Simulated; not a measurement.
Is this BaCd₃Sn₂ structure stable?

The structure comes from a generated guess, relaxed at this level; another structure or a mixture of phases may lie lower.

Level of theory: DFT PBE, scalar-relativistic, plane waves, PAW. Cutoff 420 eV, Γ-centred 6×6×8 mesh (6-atom cell), Gaussian smearing of 0.10 eV, no spin polarisation.

```
Ba Cd Sn
1.0
     6.51449    0.00000    0.00000
    -3.25724    5.64171    0.00000
     0.00000    0.00000    4.85020
Ba Cd Sn
1 3 2
Cartesian
  0.0000 0.0000 2.4251
  3.2572 0.0000 0.0000
  -1.6286 2.8209 0.0000
  1.6286 2.8209 0.0000
  3.2572 1.8806 2.4251
  0.0000 3.7611 2.4251
```

Energies over the elements count from the elements' standard structures at the same level, with no fitted energy shifts. The references include grey tin.

Q: These tests were run: energy against the elements; phonons on a 1×1×2 q mesh. What do they show?

A:

| test | result |
| --- | --- |
| energy against the elements | −0.20 eV/atom |
| phonons on a 1×1×2 q mesh | imaginary modes down to 34i cm⁻¹ |

It fails one test: phonons on a 1×1×2 q mesh. So it isn't even a local minimum.

The run for the phonons used a 6×6×8 k mesh and Fermi–Dirac smearing of 0.15 eV.

Wall times, where recorded: PBE single point (6 atoms), 6.4 s; PBE cell relaxation (2 runs, 6 atoms), 62 s to 2.1 min each; PBE phonon run, 4.2 min. They ran on 4 threads of Intel Xeon at 2.7 GHz. This isn't a like-for-like benchmark. The hosts were shared, and the program was a development build.
